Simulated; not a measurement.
The calculation used DFT PBE, scalar-relativistic, plane waves, PAW. Settings: cutoff 420 eV, Γ-centred meshes spaced at most about 0.3 Å⁻¹ (2π included), Gaussian smearing. No spin polarisation.

All energies are static (0 K, no zero-point motion).

Compare these two cells of MgCd₂O₃, each relaxed at this level.

A.

```yaml
crystal:
  lattice:
    - [3.23854, 0.00000, 0.00000]
    - [-1.61927, 2.80466, 0.00000]
    - [0.00000, 0.00000, 8.08961]
  atoms:
    - { symbol: Mg, position: [0.00000, 0.00000, 0.50000] }
    - { symbol: Cd, position: [0.66667, 0.33333, 0.82324] }
    - { symbol: Cd, position: [0.33333, 0.66667, 0.17676] }
    - { symbol: O, position: [0.33333, 0.66667, 0.64134] }
    - { symbol: O, position: [0.66667, 0.33333, 0.35866] }
    - { symbol: O, position: [0.00000, 0.00000, 0.00000] }
```

B.

```yaml
crystal:
  lattice:
    - [5.31880, -3.06590, 0.00000]
    - [5.31880, 3.06590, 0.00000]
    - [0.00000, 0.00000, 5.56096]
  atoms:
    - { symbol: Mg, position: [0.83909, 0.16091, 0.50419] }
    - { symbol: Mg, position: [0.16091, 0.83909, 0.00419] }
    - { symbol: Cd, position: [0.50965, 0.16487, 0.99621] }
    - { symbol: Cd, position: [0.83513, 0.49035, 0.99621] }
    - { symbol: Cd, position: [0.49035, 0.83513, 0.49621] }
    - { symbol: Cd, position: [0.16487, 0.50965, 0.49621] }
    - { symbol: O, position: [0.52549, 0.16752, 0.40100] }
    - { symbol: O, position: [0.83248, 0.47451, 0.40100] }
    - { symbol: O, position: [0.86349, 0.13651, 0.86140] }
    - { symbol: O, position: [0.16752, 0.52549, 0.90100] }
    - { symbol: O, position: [0.47451, 0.83248, 0.90100] }
    - { symbol: O, position: [0.13651, 0.86349, 0.36140] }
```

Problem. Which is lower in energy, and by how much?

Solution. B is lower, by 24 meV/atom. A has Mg and Cd ordered on rock salt sites, space group P-3m1 (No. 164), 12.2 Å³/atom and a gap of 0.60 eV on its mesh; B has Mg and Cd ordered on wurtzite sites, space group Cmc2_1 (No. 36), 15.1 Å³/atom and a gap of 0.85 eV. Counting O atoms around Cd and Mg (those within 1.25 times the shortest such distance or 1.15 times the sum of covalent radii, 1.27 where that leaves under three), A has Mg 6, Cd 6 and B has Mg 4, Cd 4. The lower one is the more open, so pressure narrows the difference. Both come from invented guesses. Shaken at random and relaxed again, A came back. Checks on A: no imaginary mode at Γ (other wave vectors untested).

Kohn–Sham gaps at this level usually fall short of measured ones. Cells without such a test can be saddle points.
